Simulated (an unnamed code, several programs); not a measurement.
Hg2SO, ordered on the zincblende lattice (P-4m2) with 4 atoms a cell, relaxed with r2SCAN in the unnamed code (plane waves, PAW): the symmetry is P-4m2 (No. 115, tetragonal); a = 3.983 Å, c = 5.415 Å in the conventional setting, 21.47 Å³ an atom. O has 4 Hg at 2.29 Å; Hg has 2 O at 2.29 Å and 2 S at 2.54 Å; S has 4 Hg at 2.54 Å. The cell was then scaled with its shape and fractional coordinates held, which makes it stiffer than a relaxed compression. The cell comes from a prototype generator: it can be a known phase or a hypothetical one. Spin polarisation is off.

```tsv
V (Å³/atom)	E (meV/atom)
20.183	20.39
21.472	0.00
22.116	4.28
22.760	16.17
```

(1) Pass a cubic E = c₀ + c₁u + c₂u² + c₃u³, with u = V − 21.633 Å³, through these points.

(2) Where is the minimum, and what bulk modulus follows?

(3) Predict the energy and the pressure at the withheld volume, 20.828 Å³.

## Answers

(1) c₀ = 0.27, c₁ = +3.421, c₂ = 10.550, c₃ = -0.9496 (meV and Å³).

(2) dE/du = 0 at u = -0.159, so V₀ = 21.47 Å³. B = V₀ d²E/dV² = 21.47 × (2c₂ + 6c₃u) = 21.47 × 22.005 = 473 meV/Å³, and 1 meV/Å³ is 0.16022 GPa: 76 GPa. A third-order Birch-Murnaghan fit to all five points gives 21.47 Å³ and 75 GPa.

(3) With u = -0.805: E ≈ 4.85 meV and P = −dE/dV ≈ +2.47 GPa. The run gives 4.79 meV and, from its stress, +2.46 GPa.

Time and hardware: 5 of the runs behind this (r2SCAN single point; inputs of 4 atoms) needed 8.5 to 9.9 s of wall time each (median 8.6 s), on 2 threads of Arm Neoverse V1. Launch command: `dft run input.yaml --threads 2 --pin off --max-ram 2764MiB --backend cpu --events-out ev --progress --plain --runs-dir out`. The hosts were shared, so the times are rough. The unnamed code was a development build.
